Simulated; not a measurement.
All numbers below come from an electronic-structure code, DFT PBE, scalar-relativistic, plane waves, PAW. Cutoff 420 eV, Γ-centred meshes of about 0.25 Å⁻¹ or finer for metals and 0.3 Å⁻¹ for insulators (2π included), Gaussian smearing. No spin polarisation.

Temperature and zero-point effects are left out.

Two forms of Sc2AlN2 were relaxed alike.

A.

```yaml
crystal:
  lattice:
    - [3.12880, 0.00000, 0.00000]
    - [-1.56440, 2.70962, 0.00000]
    - [0.00000, 0.00000, 7.42986]
  atoms:
    - { symbol: Sc, position: [0.00000, 0.00000, 0.99581] }
    - { symbol: Sc, position: [0.66667, 0.33333, 0.65640] }
    - { symbol: Al, position: [0.33333, 0.66667, 0.32319] }
    - { symbol: N, position: [0.66667, 0.33333, 0.19704] }
    - { symbol: N, position: [0.33333, 0.66667, 0.82756] }
```

B.

```yaml
crystal:
  lattice:
    - [3.11562, 0.00000, 0.00000]
    - [-1.55781, 2.69821, 0.00000]
    - [0.00000, 0.00000, 7.57867]
  atoms:
    - { symbol: Sc, position: [0.33333, 0.66667, 0.61872] }
    - { symbol: Sc, position: [0.00000, 0.00000, 0.95042] }
    - { symbol: Al, position: [0.33333, 0.66667, 0.27358] }
    - { symbol: N, position: [0.00000, 0.00000, 0.40666] }
    - { symbol: N, position: [0.66667, 0.33333, 0.78314] }
```

Question: Which would you expect to be lower, and how large is the difference?

Answer: A is lower, by 86 meV/atom. A has space group P3m1 (No. 156), 12.6 Å³/atom and no gap on its mesh; B has space group P3m1 (No. 156), 12.7 Å³/atom and no gap. Counting N atoms around Al and Sc (those within 1.25 times the shortest such distance or 1.15 times the sum of covalent radii; a plus sign parts nearer from farther groups; a slash parts the counts of unlike sites), A has Sc 3/6, Al 3 and B has Sc 3/3+3, Al 3. In A, Sc on its first site is surrounded by 3 N at 2.20 Å, 3 N at 2.34 Å, 3 Al at 3.03 Å and 9 Sc at 3.10–3.13 Å; Al is surrounded by 3 N at 2.04 Å and 6 Sc at 3.03–3.06 Å; N on its first site has 3 Al at 2.04 Å and 3 Sc at 2.34 Å; 2 more sites not described. In B, around Sc on its first site lie 3 N at 2.19 Å, 3 N at 2.41 Å, 1 Al at 2.62 Å and 9 Sc at 3.09–3.12 Å; Al is surrounded by 3 N at 2.06 Å, 1 Sc at 2.62 Å and 3 Sc at 3.04 Å; N on its first site is surrounded by 3 Al at 2.06 Å and 3 Sc at 2.41 Å; 2 more sites not described. Both come from trial cells of a structure search, whose lowest cell (I4/mmm, 12.5 Å³/atom) lies 43 meV/atom below the lower of the two.

Trial moments fell under 0.15 μB along the way in P3m1; another start might hold them. Cells relaxed within their symmetry can be saddle points. Some structure types and database cells were kept out of the candidates from the start, so a known form may be missing.

Wall-clock times with 5 atoms in the input, where recorded: PBE single point (4 runs), 10 to 18 s each; PBE cell relaxation (3 runs), 63 s to 1.7 min each. They ran on one thread of Intel Xeon at 2.7 GHz. Launch command: `dft run input.yaml --threads 1 --pin off --max-ram 2560MiB --backend cpu --events-out ev --progress --plain --runs-dir out`. This isn't a like-for-like benchmark. The hosts were shared, so the times are rough. The program was a development build.
